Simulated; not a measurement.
A relaxed cell of Te2Pd3 is given with its symmetry left out. The cell was found from a structure generator's guess, not taken from experiment.

Method: DFT PBE, scalar-relativistic, plane waves, PAW. Cutoff 420 eV, Γ-centred mesh, Gaussian smearing, no spin polarisation.

```
Te Pd
1.0
     5.03300    0.00000    0.00000
    -2.51650    4.35871    0.00000
     0.00000    0.00000    5.26120
Te Pd
2 3
Direct
  0.33333 0.66667 0.50000
  0.66667 0.33333 0.50000
  0.00000 0.00000 0.00000
  0.33333 0.66667 0.00000
  0.66667 0.33333 0.00000
```

Energies over the elements count from the elements' standard structures at the same level, with no fitted energy shifts.

Task: Find its symmetry and describe it.

Result: P6/mmm (No. 191). Conventional cell: a = 5.033 Å, c = 5.261 Å. Te is surrounded by 2 Pd at 2.63 Å and 3 Te at 2.91 Å; Pd on a site of symmetry 6/mmm has 6 Pd at 2.91 Å; Pd on a site of symmetry -6m2 has 2 Te at 2.63 Å and 6 Pd at 2.91 Å.

Task: What is its formation energy per atom?

Result: +0.26 eV/atom. The separate elements lie lower, so it is unstable against them.

Task: Is it a metal?

Result: Yes, bands cross the Fermi level on the 12×12×8 mesh.

The last run used a 12×12×8 mesh (in the run's order of axes) for its 5-atom cell and Gaussian smearing of 0.10 eV. These runs have no spin–orbit coupling, which can matter for Te. The reference form of Te is held partly by dispersion forces, which this level lacks. Symmetry constrained the relaxation, so the result can be a saddle point. Another cell of Te2Pd3 relaxed alike, in I4/mmm, lies 245 meV/atom lower, so this cell isn't the stable form at this level.

Wall time of the runs with 5 atoms in the input, where recorded: PBE single point (2 runs), 7.8 to 28 s each; PBE cell relaxation (4 runs), 37 s to 3.7 min each. They ran on one thread of Intel Xeon at 2.7 GHz. Launch command: `dft run input.yaml --threads 1 --pin off --max-ram 2560MiB --backend cpu --events-out ev --progress --plain --runs-dir out`. Each time covers all that its run computed. The hosts were shared, and the program was a development build.
